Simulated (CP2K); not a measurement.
ZrAs:

```xyz
2
Lattice="3.1038 0.0000 0.0000 -1.5519 2.6880 0.0000 0.0000 0.0000 5.4011" Properties=species:S:1:pos:R:3 pbc="T T T"
Zr    0.0000    0.0000    0.0000
As    0.0000    0.0000    2.7005
```

The cell was built by a generator and needn't be a form met in nature.

Base run:

```yaml
Program: CP2K 2026.2
Functional: PBEsol
Dispersion: D4
Potentials_or_basis: POTENTIAL_UZH Zr GTH-PBE-q12, As GTH-PBE-q5; TZVP-MOLOPT-PBE-GTH basis
Density_cutoff: 6123 eV
k_mesh: 10 × 10 × 5
Occupations: fermi-dirac, width 0.05 eV
Spin: no spin polarisation
```

Its results: band gap on the k mesh none (metal or under the smearing width); pressure -3.3 GPa.

Problem. The run is repeated on the same cell with these changes: dispersion from D4 to rVV10. What comes out?

Solution. Band gap on the k mesh none (metal or under the smearing width); pressure -2.4 GPa.

Caveats: the potentials were made for another functional, which shifts forces and pressure; the basis of atomic orbitals isn't converged, which shifts pressures, moduli and gaps; pairwise dispersion overbinds metals, which lowers pressure and volume.

Of two timed runs behind this (inputs of 2 atoms), the shorter needed 62 s of wall time and the longer 65 s, on one thread of Arm Neoverse V1. Of these: PBEsol+D4 single point, 62 s. Launch command: `OMP_NUM_THREADS=1 cp2k.psmp -i zras_scf.inp -o zras_scf.out`. The hosts were shared with other jobs.
